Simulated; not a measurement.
# Ti2AlC: a trial structure relaxed, part 3 of 3

Where does Ti2AlC go from the start given, ScCuS2 type (P3m1, No. 156)?

DFT r2SCAN, scalar-relativistic, plane waves, PAW. The steps go on from the part before.

**4. The relaxation**

Input file input.yaml:

```yaml
crystal:
  lattice:
    - [3.0673705734, 0.0, 0.0]
    - [-1.5336852867, 2.6564208394, 0.0]
    - [0.0, 0.0, 7.278672612]
  atoms:
    - { symbol: Ti, position: [0.3333333333, 0.6666666667, 0.8399850262] }
    - { symbol: Ti, position: [0.6666666667, 0.3333333333, 0.1491496737] }
    - { symbol: Al, position: [0.3333333333, 0.6666666667, 0.464978574] }
    - { symbol: C, position: [0.0, 0.0, 0.9886867261] }
basis:
  ecutwfc: 500
kpoints:
  mp_grid: { grid: [18, 18, 6] }
hamiltonian:
  xc: r2scan
scf:
  occupations: { method: gaussian, width: 0.1 }
output:
  forces: true
  stress: true
  eigenvalues: true
  write_density: true
  write_potential: true
  elf: true
  volumetric_format: npy
relax:
  adjacent_minimum: "off"
  f_tol: 0.01
  max_steps: 80
  cell: { stress_tol: 0.05 }
```

Run with:

```console
$ dft run input.yaml --threads 1 --pin off --max-ram 2560MiB --backend cpu --events-out ev --progress --plain --runs-dir out
```

The program printed:

```text
Warning: RAYON_NUM_THREADS=1 ignored (pool sized by the plan → 1); use --threads N
Engine: dft, x86_64-unknown-linux-gnu
Pseudopotentials: kind: paw
Pseudopotential: Ti, paw, valence charge 12, recommended cutoff 500 eV (meta_gga), Ti.paw
Pseudopotential: Al, paw, valence charge 3, recommended cutoff 500 eV (meta_gga), Al.paw
Pseudopotential: C, paw, valence charge 4, recommended cutoff 500 eV (meta_gga), C.paw
Functional definition: r2SCAN
  parameter k0 = 0.174
  parameter k1 = 0.065
  parameter a1 = 4.9479
  exchange = r2scan_x(k0 = k0, k1 = k1, a1 = a1)
  correlation = r2scan_c
Crystal: 4 atoms, lattice volume = 59.308 Å³
Basis set: ecut = 500 eV, 1527 PW (Γ), exchange–correlation on 96×96×216 points (64 copies of the dense FFT grid, shifted against one another)
Bands: 20, of which v1, the nominal top of the filled ones, is band 16 counted from 1 (15 counted from 0)
Symmetry: 6 space group operations
Space group: P3m1 (ITA 156), of the structure as read, at distance tolerance 3.9e-5 Å
k-points: 202 of 1944 (time reversal used)
Non-local potential: Ti, projectors of the file, l = 0: 3, l = 1: 2, l = 2: 3, l = 3: 1
Non-local potential: Al, projectors of the file, l = 0: 2, l = 1: 2, l = 2: 1
Non-local potential: C, projectors of the file, l = 0: 2, l = 1: 2, l = 2: 1
PAW form: soft (Blöchl's): semilocal exchange-correlation on the pseudo side does not see the compensation charge
PAW frozen core: Ti, regenerated for the run's functional (the file was generated under x = pbe(κ = 0.804, μ = 0.2195149727645171), c = pbe(β = 0.06672455060314922))
PAW frozen core: Al, regenerated for the run's functional (the file was generated under x = pbe(κ = 0.804, μ = 0.2195149727645171), c = pbe(β = 0.06672455060314922))
PAW frozen core: C, regenerated for the run's functional (the file was generated under x = pbe(κ = 0.804, μ = 0.2195149727645171), c = pbe(β = 0.06672455060314922))
PAW one-centre angular grid: Ti, 590 points (default); XC on 160 Gauss nodes
PAW one-centre angular grid: Al, 302 points (default); XC on 160 Gauss nodes
PAW one-centre angular grid: C, 302 points (default); XC on 239 of its mesh's 2573 points in the sphere
Initial density: superposition of atomic densities (neutral atoms: chi_scale 0, normalization atom), corrected by the library's trained network
Initial wavefunctions: pseudopotential atomic-orbital guess
Functional: x = r2scan, c = r2scan; τ floored in thin density (d = 2e-4 eV/Å³)
SCF iter   1: F=—  HF=-5802.774184 eV  |F-HF|=—  |Δ(HF+E_count)|=         —  Δρ=1.80e-2  dr2=3.55e-1  dr2_τ=1.83e-1  ethr=1.77e-3  ⟨swp⟩=5.1  Hψ=18706  notcnv=0
preconditioner: auto → Kerker (q_TF=auto, 2.449 Å⁻¹)  [metal: Δε(μ)=0.007 eV  Ē_g=5.879 eV  σ=0.100 eV  W_gap=0.04  n_scr=10 (ndim 8)  ℏωp=18.7 eV  f_vac=0.000  D(μ)=2.02/eV (n_scr^D=10)]
SCF iter   2: F=—  HF=-5802.821302 eV  |F-HF|=—  |Δ(HF+E_count)|=   4.71e-2  Δρ=6.41e-3  dr2=3.95e-2  dr2_τ=5.43e-3  ethr=1.14e-3  ⟨swp⟩=3.0  Hψ=9177  notcnv=0  defer=18
SCF iter   3: F=—  HF=-5802.823087 eV  |F-HF|=—  |Δ(HF+E_count)|=   1.78e-3  Δρ=4.06e-3  dr2=2.87e-2  dr2_τ=8.14e-4  ethr=1.27e-4  ⟨swp⟩=2.2  Hψ=5549  notcnv=0  defer=18
SCF iter   4: F=—  HF=-5802.822816 eV  |F-HF|=—  |Δ(HF+E_count)|=   2.71e-4  Δρ=2.31e-3  dr2=5.84e-3  dr2_τ=2.63e-4  ethr=9.25e-5  ⟨swp⟩=2.0  Hψ=4857  notcnv=0  defer=18
SCF iter   5: F=—  HF=-5802.823148 eV  |F-HF|=—  |Δ(HF+E_count)|=   3.31e-4  Δρ=5.35e-4  dr2=3.38e-4  dr2_τ=3.52e-6  ethr=1.88e-5  ⟨swp⟩=2.4  Hψ=5562  notcnv=0  defer=18
SCF iter   6: F=—  HF=-5802.823207 eV  |F-HF|=—  |Δ(HF+E_count)|=   5.96e-5  Δρ=1.73e-4  dr2=2.89e-5  dr2_τ=7.92e-7  ethr=1.09e-6  ⟨swp⟩=2.0  Hψ=5260  notcnv=0  defer=18
SCF iter   7: F=—  HF=-5802.823211 eV  |F-HF|=—  |Δ(HF+E_count)|=   3.81e-6  Δρ=5.17e-5  dr2=3.24e-6  dr2_τ=8.72e-8  ethr=9.32e-8  ⟨swp⟩=2.0  Hψ=5178  notcnv=0  defer=18
SCF iter   8: F=—  HF=-5802.823211 eV  |F-HF|=—  |Δ(HF+E_count)|=   2.49e-7  Δρ=1.13e-5  dr2=1.18e-7  dr2_τ=2.99e-9  ethr=1.05e-8  ⟨swp⟩=2.4  Hψ=5191  notcnv=0  defer=18
SCF iter   9: F=-5802.823211 eV  HF=-5802.823211 eV  |F-HF|=1.67e-9  |Δ(HF+E_count)|=   2.79e-8  Δρ=3.51e-6  dr2=8.62e-9  dr2_τ=5.24e-10  ethr=3.23e-10  ⟨swp⟩=8.5  Hψ=23092  notcnv=0
SCF 1 converged in 9 iterations: F = -5802.823211 eV  dr2 = 8.62e-9
relax step   1: F+E_penalty+E_count = -5802.82321119 eV  Δ(F+E_penalty+E_count) = +0.000e0 eV  max|allowed force component| = 9.695e-2 eV/Å  Δτ_max = 0.0000 Å  P = -0.179 GPa  Ω = 59.308 Å³  (9 SCF iters, dr2 threshold 1.00e-7 eV, accepted)
Crystal: 4 atoms, lattice volume = 59.428 Å³
Basis set: ecut = 500 eV, 1539 PW (Γ), exchange–correlation on 96×96×216 points (64 copies of the dense FFT grid, shifted against one another)
Initial density: handed on by an earlier stage of this run
Initial wavefunctions: those handed on with the density
iter 1 solved again at ethr=9.38e-6 eV; its pass at ethr=3.10e-3 eV (dr2=2.91e-3 eV) is discarded
SCF iter   1: F=—  HF=-5802.821319 eV  |F-HF|=—  |Δ(HF+E_count)|=         —  Δρ=1.21e-3  dr2=2.88e-3  dr2_τ=4.52e-3  ethr=9.38e-6  ⟨swp⟩=1.0  Hψ=21812  notcnv=0
preconditioner: auto → Kerker (q_TF=auto, 2.448 Å⁻¹)  [metal: Δε(μ)=0.018 eV  Ē_g=5.728 eV  σ=0.100 eV  W_gap=0.10  n_scr=10 (ndim 8)  ℏωp=18.7 eV  f_vac=0.000  D(μ)=2.35/eV (n_scr^D=24)]
SCF iter   2: F=—  HF=-5802.823681 eV  |F-HF|=—  |Δ(HF+E_count)|=   2.36e-3  Δρ=7.76e-4  dr2=8.12e-4  dr2_τ=3.78e-5  ethr=9.30e-6  ⟨swp⟩=2.9  Hψ=7098  notcnv=0
SCF iter   3: F=—  HF=-5802.823636 eV  |F-HF|=—  |Δ(HF+E_count)|=   4.50e-5  Δρ=4.24e-4  dr2=4.51e-4  dr2_τ=9.80e-6  ethr=2.62e-6  ⟨swp⟩=2.0  Hψ=4578  notcnv=0
SCF iter   4: F=—  HF=-5802.823603 eV  |F-HF|=—  |Δ(HF+E_count)|=   3.21e-5  Δρ=1.21e-4  dr2=1.50e-5  dr2_τ=7.29e-7  ethr=1.45e-6  ⟨swp⟩=1.5  Hψ=4204  notcnv=0
SCF iter   5: F=—  HF=-5802.823597 eV  |F-HF|=—  |Δ(HF+E_count)|=   5.91e-6  Δρ=5.44e-5  dr2=3.37e-6  dr2_τ=2.85e-7  ethr=4.83e-8  ⟨swp⟩=2.1  Hψ=5383  notcnv=0
SCF iter   6: F=-5802.823597 eV  HF=-5802.823597 eV  |F-HF|=3.90e-8  |Δ(HF+E_count)|=   3.84e-7  Δρ=1.74e-5  dr2=2.33e-7  dr2_τ=1.08e-8  ethr=1.29e-9  ⟨swp⟩=7.0  Hψ=25456  notcnv=0
SCF 2 converged in 6 iterations: F = -5802.823597 eV  dr2 = 2.33e-7
relax step   2: F+E_penalty+E_count = -5802.82359706 eV  Δ(F+E_penalty+E_count) = -3.859e-4 eV  max|allowed force component| = 4.229e-2 eV/Å  Δτ_max = 0.0069 Å  P = -0.162 GPa  Ω = 59.428 Å³  energy of the carried Pulay correction = -4.551e-5 eV  (6 SCF iters, dr2 threshold 4.00e-7 eV, accepted)
Crystal: 4 atoms, lattice volume = 59.313 Å³
iter 1 solved again at ethr=3.53e-7 eV; its pass at ethr=3.10e-3 eV (dr2=1.09e-4 eV) is discarded
SCF iter   1: F=—  HF=-5802.823437 eV  |F-HF|=—  |Δ(HF+E_count)|=         —  Δρ=3.02e-4  dr2=1.14e-4  dr2_τ=4.68e-4  ethr=3.53e-7  ⟨swp⟩=2.2  Hψ=24660  notcnv=0
preconditioner: auto → Kerker (q_TF=auto, 2.449 Å⁻¹)  [metal: Δε(μ)=0.029 eV  Ē_g=5.730 eV  σ=0.100 eV  W_gap=0.16  n_scr=10 (ndim 8)  ℏωp=18.7 eV  f_vac=0.000  D(μ)=2.28/eV (n_scr^D=24)]
SCF iter   2: F=—  HF=-5802.823770 eV  |F-HF|=—  |Δ(HF+E_count)|=   3.33e-4  Δρ=1.69e-4  dr2=2.02e-5  dr2_τ=2.11e-6  ethr=3.53e-7  ⟨swp⟩=2.0  Hψ=7166  notcnv=0
SCF iter   3: F=—  HF=-5802.823770 eV  |F-HF|=—  |Δ(HF+E_count)|=   3.43e-8  Δρ=8.76e-5  dr2=1.33e-5  dr2_τ=2.86e-7  ethr=6.52e-8  ⟨swp⟩=2.0  Hψ=4794  notcnv=0
SCF iter   4: F=—  HF=-5802.823770 eV  |F-HF|=—  |Δ(HF+E_count)|=   2.02e-7  Δρ=4.01e-5  dr2=2.00e-6  dr2_τ=6.91e-8  ethr=4.30e-8  ⟨swp⟩=1.0  Hψ=4041  notcnv=0
SCF iter   5: F=—  HF=-5802.823770 eV  |F-HF|=—  |Δ(HF+E_count)|=   1.90e-8  Δρ=1.06e-5  dr2=2.20e-7  dr2_τ=2.38e-9  ethr=6.45e-9  ⟨swp⟩=1.7  Hψ=4711  notcnv=0
SCF iter   6: F=-5802.823770 eV  HF=-5802.823770 eV  |F-HF|=3.79e-8  |Δ(HF+E_count)|=   1.67e-8  Δρ=5.61e-6  dr2=5.04e-8  dr2_τ=2.33e-9  ethr=3.61e-10  ⟨swp⟩=7.6  Hψ=21520  notcnv=0
SCF 3 converged in 6 iterations: F = -5802.823770 eV  dr2 = 5.04e-8
relax step   3: F+E_penalty+E_count = -5802.82376977 eV  Δ(F+E_penalty+E_count) = -1.727e-4 eV  max|allowed force component| = 1.800e-2 eV/Å  Δτ_max = 0.0024 Å  P = +0.015 GPa  Ω = 59.313 Å³  energy of the carried Pulay correction = -1.777e-6 eV  (6 SCF iters, dr2 threshold 1.12e-7 eV, accepted)
Crystal: 4 atoms, lattice volume = 59.331 Å³
iter 1 solved again at ethr=5.05e-7 eV; its pass at ethr=3.10e-3 eV (dr2=1.57e-4 eV) is discarded
SCF iter   1: F=—  HF=-5802.823731 eV  |F-HF|=—  |Δ(HF+E_count)|=         —  Δρ=2.36e-4  dr2=1.56e-4  dr2_τ=1.01e-4  ethr=5.05e-7  ⟨swp⟩=1.0  Hψ=21510  notcnv=0
preconditioner: auto → Kerker (q_TF=auto, 2.449 Å⁻¹)  [metal: Δε(μ)=0.030 eV  Ē_g=5.727 eV  σ=0.100 eV  W_gap=0.17  n_scr=10 (ndim 8)  ℏωp=18.7 eV  f_vac=0.000  D(μ)=2.28/eV (n_scr^D=24)]
SCF iter   2: F=—  HF=-5802.823774 eV  |F-HF|=—  |Δ(HF+E_count)|=   4.35e-5  Δρ=1.77e-4  dr2=2.63e-5  dr2_τ=2.26e-6  ethr=5.02e-7  ⟨swp⟩=1.9  Hψ=4305  notcnv=0
SCF iter   3: F=—  HF=-5802.823772 eV  |F-HF|=—  |Δ(HF+E_count)|=   2.03e-6  Δρ=8.52e-5  dr2=2.52e-5  dr2_τ=2.83e-7  ethr=8.48e-8  ⟨swp⟩=1.9  Hψ=5009  notcnv=0
SCF iter   4: F=—  HF=-5802.823770 eV  |F-HF|=—  |Δ(HF+E_count)|=   2.73e-6  Δρ=1.99e-5  dr2=7.93e-7  dr2_τ=1.04e-8  ethr=8.13e-8  ⟨swp⟩=1.3  Hψ=4107  notcnv=0
SCF iter   5: F=—  HF=-5802.823771 eV  |F-HF|=—  |Δ(HF+E_count)|=   9.94e-7  Δρ=1.21e-5  dr2=2.61e-7  dr2_τ=7.25e-9  ethr=2.56e-9  ⟨swp⟩=2.2  Hψ=5264  notcnv=0
SCF iter   6: F=—  HF=-5802.823771 eV  |F-HF|=—  |Δ(HF+E_count)|=   1.35e-9  Δρ=5.63e-6  dr2=3.68e-8  dr2_τ=2.03e-9  ethr=8.41e-10  ⟨swp⟩=2.2  Hψ=5432  notcnv=0
SCF iter   7: F=-5802.823771 eV  HF=-5802.823771 eV  |F-HF|=1.70e-9  |Δ(HF+E_count)|=  5.61e-10  Δρ=2.49e-6  dr2=5.85e-9  dr2_τ=1.97e-10  ethr=6.53e-11  ⟨swp⟩=7.2  Hψ=19826  notcnv=0
SCF 4 converged in 7 iterations: F = -5802.823771 eV  dr2 = 5.85e-9
relax step   4: F+E_penalty+E_count = -5802.82377052 eV  Δ(F+E_penalty+E_count) = -7.515e-7 eV  max|allowed force component| = 6.053e-3 eV/Å  Δτ_max = 0.0010 Å  P = -0.031 GPa  Ω = 59.331 Å³  energy of the carried Pulay correction = -8.504e-6 eV  (7 SCF iters, dr2 threshold 2.03e-8 eV, accepted)
Crystal: 4 atoms, lattice volume = 59.317 Å³
iter 1 solved again at ethr=2.38e-7 eV; its pass at ethr=3.10e-3 eV (dr2=7.38e-5 eV) is discarded
SCF iter   1: F=—  HF=-5802.823772 eV  |F-HF|=—  |Δ(HF+E_count)|=         —  Δρ=1.48e-4  dr2=7.36e-5  dr2_τ=2.26e-5  ethr=2.38e-7  ⟨swp⟩=1.0  Hψ=21501  notcnv=0
preconditioner: auto → Kerker (q_TF=auto, 2.449 Å⁻¹)  [metal: Δε(μ)=0.027 eV  Ē_g=5.728 eV  σ=0.100 eV  W_gap=0.15  n_scr=10 (ndim 8)  ℏωp=18.7 eV  f_vac=0.000  D(μ)=2.29/eV (n_scr^D=24)]
SCF iter   2: F=—  HF=-5802.823785 eV  |F-HF|=—  |Δ(HF+E_count)|=   1.27e-5  Δρ=1.29e-4  dr2=1.55e-5  dr2_τ=1.46e-6  ethr=2.37e-7  ⟨swp⟩=1.9  Hψ=4365  notcnv=0
SCF iter   3: F=—  HF=-5802.823784 eV  |F-HF|=—  |Δ(HF+E_count)|=   2.78e-7  Δρ=3.46e-5  dr2=5.83e-6  dr2_τ=3.25e-8  ethr=4.99e-8  ⟨swp⟩=1.9  Hψ=4883  notcnv=0
SCF iter   4: F=—  HF=-5802.823782 eV  |F-HF|=—  |Δ(HF+E_count)|=   2.16e-6  Δρ=1.22e-5  dr2=6.42e-7  dr2_τ=1.75e-9  ethr=1.88e-8  ⟨swp⟩=1.2  Hψ=4080  notcnv=0
SCF iter   5: F=—  HF=-5802.823782 eV  |F-HF|=—  |Δ(HF+E_count)|=   7.63e-8  Δρ=5.25e-6  dr2=5.44e-8  dr2_τ=1.15e-9  ethr=2.07e-9  ⟨swp⟩=1.8  Hψ=4473  notcnv=0
SCF iter   6: F=-5802.823782 eV  HF=-5802.823782 eV  |F-HF|=4.96e-9  |Δ(HF+E_count)|=   1.87e-9  Δρ=3.06e-6  dr2=8.64e-9  dr2_τ=7.47e-10  ethr=3.63e-11  ⟨swp⟩=7.5  Hψ=20448  notcnv=0
SCF 5 converged in 6 iterations: F = -5802.823782 eV  dr2 = 8.64e-9
relax step   5: F+E_penalty+E_count = -5802.82378211 eV  Δ(F+E_penalty+E_count) = -1.160e-5 eV  max|allowed force component| = 1.185e-3 eV/Å  Δτ_max = 0.0007 Å  P = -0.001 GPa  Ω = 59.317 Å³  energy of the carried Pulay correction = -3.292e-6 eV  (6 SCF iters, dr2 threshold 1.13e-8 eV, accepted)
Initial wavefunctions: pseudopotential atomic-orbital guess (no wavefunctions were taken with the density)
iter 1 solved again at ethr=4.05e-8 eV; its pass at ethr=3.10e-3 eV (dr2=1.26e-5 eV) is discarded
SCF iter   1: F=—  HF=-5802.823788 eV  |F-HF|=—  |Δ(HF+E_count)|=         —  Δρ=3.95e-6  dr2=8.73e-9  dr2_τ=5.43e-9  ethr=4.05e-8  ⟨swp⟩=3.3  Hψ=27722  notcnv=0
preconditioner: auto → Kerker (q_TF=auto, 2.449 Å⁻¹)  [metal: Δε(μ)=0.027 eV  Ē_g=5.728 eV  σ=0.100 eV  W_gap=0.15  n_scr=10 (ndim 8)  ℏωp=18.7 eV  f_vac=0.000  D(μ)=2.28/eV (n_scr^D=24)]
SCF iter   2: F=—  HF=-5802.823789 eV  |F-HF|=—  |Δ(HF+E_count)|=   1.50e-6  Δρ=2.10e-6  dr2=2.19e-9  dr2_τ=3.33e-10  ethr=2.82e-11  ⟨swp⟩=3.0  Hψ=7559  notcnv=0
SCF iter   3: F=—  HF=-5802.823789 eV  |F-HF|=—  |Δ(HF+E_count)|=  6.25e-10  Δρ=1.45e-6  dr2=2.80e-9  dr2_τ=1.13e-10  ethr=7.08e-12  ⟨swp⟩=2.1  Hψ=4894  notcnv=0
SCF iter   4: F=—  HF=-5802.823789 eV  |F-HF|=—  |Δ(HF+E_count)|=  2.06e-10  Δρ=5.95e-7  dr2=3.42e-10  dr2_τ=1.90e-11  ethr=7.08e-12  ⟨swp⟩=1.7  Hψ=4360  notcnv=0
SCF iter   5: F=—  HF=-5802.823789 eV  |F-HF|=—  |Δ(HF+E_count)|=  6.37e-11  Δρ=2.97e-7  dr2=1.29e-10  dr2_τ=6.67e-12  ethr=1.10e-12  ⟨swp⟩=2.0  Hψ=5430  notcnv=0
SCF iter   6: F=-5802.823789 eV  HF=-5802.823789 eV  |F-HF|=8.19e-12  |Δ(HF+E_count)|=  9.09e-12  Δρ=7.93e-8  dr2=1.19e-11  dr2_τ=2.44e-13  ethr=1.00e-12  ⟨swp⟩=4.5  Hψ=16885  notcnv=0
SCF 6 converged in 6 iterations: F = -5802.823789 eV  dr2 = 1.19e-11
relax step   6: F+E_penalty+E_count = -5802.82378912 eV  Δ(F+E_penalty+E_count) = -7.011e-6 eV  max|allowed force component| = 1.195e-3 eV/Å  Δτ_max = 0.0000 Å  P = -0.000 GPa  Ω = 59.317 Å³  stress off target by 1.42e-2 GPa  SCF on the basis re-selected at this cell (its energy is not comparable with the rows above)  (6 SCF iters)
basis re-selected at this cell: Δ(F+E_penalty+E_count) = -7.011e-6 eV, ΔP = +0.000 GPa vs the last step (what re-selecting the basis moved, of the pressure what is left beyond the Pulay correction that the steps carried, after the strain that the cell walked since its last selection, with what the two solves' SCF thresholds leave and, on support functions, any second-order correction that the steps lacked; it is no measure of the basis error at this ecutwfc). This SCF's stress stands 1.42e-2 GPa from its target on what of the cell is left free (relax.cell.stress_tol is 5.00e-2 GPa) and its largest allowed force component is 1.19e-3 eV/Å (relax.f_tol is 1.00e-2 eV/Å): within both
SCF converged after 6 iterations
Free energy (F): -5802.823789 eV
Harris-Foulkes:  -5802.823789 eV  (|F-HF|=8.19e-12)
Internal energy: -5802.812368 eV  (E = F + TS)
E sigma→0 (E₀):  -5802.818079 eV
Entropy (-TS):   -0.011421 eV (-2.855 meV/atom)
Fermi energy:    10.988407 eV
--- Per-component energies (eV) ---
  E_band       = -373.054026
  E_kinetic    = 659.039721
  E_local      = -3213.254136  (includes V_loc(G=0)·N_el)
  E_nonlocal   = 49.024618
  E_hartree    = 1421.092769
  E_xc         = -271.197310
  E_vxc        = -363.920575  (∫ρ·V_xc dr)
  E_paw        = -2686.623559  (= ΣΔE_a)
  E_vpaw       = -369.099456  (= ΣTr[D̂ρ^β])
  E_aug_tail   = 0.000187  (compensation charges beyond the density's cutoff)
  E_vtau       = 22.970120  (kinetic-family band-sum trace: ∫τ·v_τ [+ j·A + Jᵃ·Aᵃ] dr)
  E_ewald      = -1760.302863
  E_core_change = -0.591796  (= ΣΔE_core)
  E_smearing   = -0.011421  (= −TS)
  E_closure    = 0.000000  (closes the sum)
  Σ components = -5802.823789   (vs F -5802.823789, Δ=0.00e0)
--- Forces (eV/Å), atoms counted from 1 ---
  atom   1  Ti     0.00000000    -0.00000000     0.00071551
  atom   2  Ti    -0.00000000     0.00000000    -0.00036707
  atom   3  Al     0.00000000    -0.00000000     0.00084010
  atom   4  C     -0.00000000     0.00000000    -0.00119685
  max |Σ_I F_I| component: 8.31e-6 eV/Å
--- Stress (GPa, compression-positive) ---
       -0.007821      -0.000000      -0.000000
       -0.000000      -0.007821       0.000000
       -0.000000       0.000000       0.014185
  P = ⅓ Tr σ = -0.0005 GPa (-0.005 kbar)
--- Band table (eV; the first three rows and the last of 202) ---
  k-point 0: bands = ["-48.3356", "-48.2070", "-23.8088", "-23.3719", "-23.3591", "-23.3591", "-23.2098", "-23.2098", "-1.3862", "2.8027", "5.0591", "8.0050", "8.0050", "8.4835", "11.3236", "11.6577", "11.6577", "12.6271", "12.6271", "13.5872"]
  k-point 1: bands = ["-48.3355", "-48.2070", "-23.8086", "-23.3720", "-23.3591", "-23.3591", "-23.2098", "-23.2098", "-1.3769", "2.7159", "5.2237", "8.0047", "8.0047", "8.3482", "11.3401", "11.6560", "11.6560", "12.6310", "12.6310", "13.5888"]
  k-point 2: bands = ["-48.3355", "-48.2070", "-23.8082", "-23.3724", "-23.3591", "-23.3591", "-23.2098", "-23.2098", "-1.3581", "2.5627", "5.5635", "8.0043", "8.0043", "8.0519", "11.3690", "11.6527", "11.6527", "12.6389", "12.6389", "13.5919"]
  k-point 201: bands = ["-48.2645", "-48.1685", "-23.6896", "-23.6807", "-23.6479", "-23.4374", "-23.3907", "-23.3553", "0.1607", "6.5081", "6.6655", "7.6804", "8.8014", "9.5259", "9.5359", "10.7116", "10.8188", "10.9080", "13.6740", "13.8697"]
--- Relaxed structure (5 steps of the walk, 5 accepted, 1 SCFs on fresh bases) ---
  F+E_penalty+E_count = -5802.82378912 eV   max|allowed force component| = 1.195e-3 eV/Å   (the final SCF, on the basis selected at the relaxed cell)
  cell:  # Å, volume = 59.3169 Å³
    - [3.0657949176977963, -6.059381362907689e-34, 2.596734211366312e-19]
    - [-1.5328974588488982, 2.655056281519514, -1.29836710568316e-19]
    - [6.161882867615983e-19, 4.0728718134234446e-33, 7.287218095577161]
  atoms:
    - { symbol: Ti, position: [0.33333333333333337, 0.6666666666666667, 0.8405295073990027] }
    - { symbol: Ti, position: [0.6666666666666667, 0.33333333333333337, 0.1485788911648382] }
    - { symbol: Al, position: [0.33333333333333337, 0.6666666666666667, 0.46441937886346124] }
    - { symbol: C, position: [-1.8325606454169873e-17, -2.312964634743449e-17, 0.9892722225726981] }
```

Run time: 3.4 min. Hardware: 1 thread of Intel Xeon Platinum 8488C (Sapphire Rapids), shared host; peak memory 0.7 GiB.

Relaxation path:

```
step  E - E(step 1) (eV/cell)  largest force component (eV/Å)  pressure (GPa)  volume (Å³)
   1                   0.0000                          0.0969           -0.18        59.31
   2                  -0.0004                          0.0423           -0.16        59.43
   3                  -0.0006                          0.0180            0.02        59.31
   4                  -0.0006                          0.0061           -0.03        59.33
   5                  -0.0006                          0.0012            0.00        59.32
   6                  -0.0006                          0.0012            0.00        59.32
```

Step 1 is the start. Step 6 repeats the geometry before it on a plane-wave basis chosen anew for that cell, so its energy need not be comparable with the rows above.

|  | before | after | change |
| --- | --- | --- | --- |
| a (Å) | 3.067 | 3.066 | -0.1 % |
| b (Å) | 3.067 | 3.066 | -0.1 % |
| c (Å) | 7.279 | 7.287 | +0.1 % |
| volume (Å³/atom) | 14.83 | 14.83 | 0.0 % |
| shortest distance (Å) | 2.076 | 2.076 | 0.0 % |
| space group (0.01 Å) | P3m1 | P3m1 | same |

The run keeps the 6 symmetry operations of the start, so it could not have lowered the symmetry.

Density in a lattice plane of the grid's cell (edges 3.07 and 7.29 Å, at 0.667 of the third edge), which holds Ti and Al.

Values in e/Å³, 12 rows by 6 columns:
```
0.41 1.50 4.11 1.44 0.41 0.44
0.33 5.01 9.85 4.99 0.38 0.20
0.14 0.93 2.61 0.89 0.15 0.10
0.11 0.19 0.25 0.19 0.11 0.09
0.14 0.22 0.25 0.22 0.15 0.11
0.17 0.12 0.07 0.12 0.17 0.14
0.18 0.14 0.08 0.14 0.18 0.15
0.18 0.23 0.25 0.23 0.18 0.15
0.17 0.18 0.19 0.18 0.18 0.19
0.31 0.17 0.16 0.17 0.35 0.63
0.36 0.21 0.17 0.20 0.38 0.58
0.46 0.27 0.24 0.26 0.45 0.63
```
Columns run along the first of these edges and rows up along the second, over one cell in 6 and 12 even steps from the bottom left corner. Atoms in the plane (fractional): Ti at (0.33, 0.84), Al at (0.33, 0.46).

ELF in the same plane.

Ten even steps from '0' (0.05) to '9' (0.86):
```
5114312688
2266651366
0550173133
0463473011
0146630011
1111111122
5677766544
6899998645
6753467645
5300004555
6202104655
7620036656
7888887655
4799986322
1368752000
0145521010
0024410121
1134321111
4433334444
6410015787
```
Columns run along the first of these edges and rows up along the second, over one cell in 10 and 20 even steps from the bottom left corner. Atoms in the plane (fractional): Ti at (0.33, 0.84), Al at (0.33, 0.46).

Both are smooth fields of the valence electrons: close to the nuclei they are not physical.

The highest ELF values outside the cores: 0.87 on the Al–Ti line, 1.0 Å from Al; 0.85 beside Al, off the lines to its neighbours, 1.0 Å from Al; 0.80 in the shell around C, 0.7 Å from C.

**5. Results**

The summary covers parts 1 to 3. Changes of volume or cell count from the first structure of part 1.

Formation energies count from the elements, computed with the same settings in runs not shown here.

```
                          quantity                                                                       value
                              cell  a = 3.066 Å, b = 3.066 Å, c = 7.287 Å, α = 90.00°, β = 90.00°, γ = 120.00°
                       space group                                                              P3m1 (No. 156)
                            volume                                                               14.83 Å³/atom
                   gap on the mesh                                                                none (metal)
formation energy from the elements                                                              -0.499 eV/atom
```

What this shows: The space group stayed P3m1, and from the first guess the volume went from 13.81 to 14.83 Å³/atom. With -0.50 eV/atom it lies under the elements, which doesn't yet make it stable against other compounds of them.
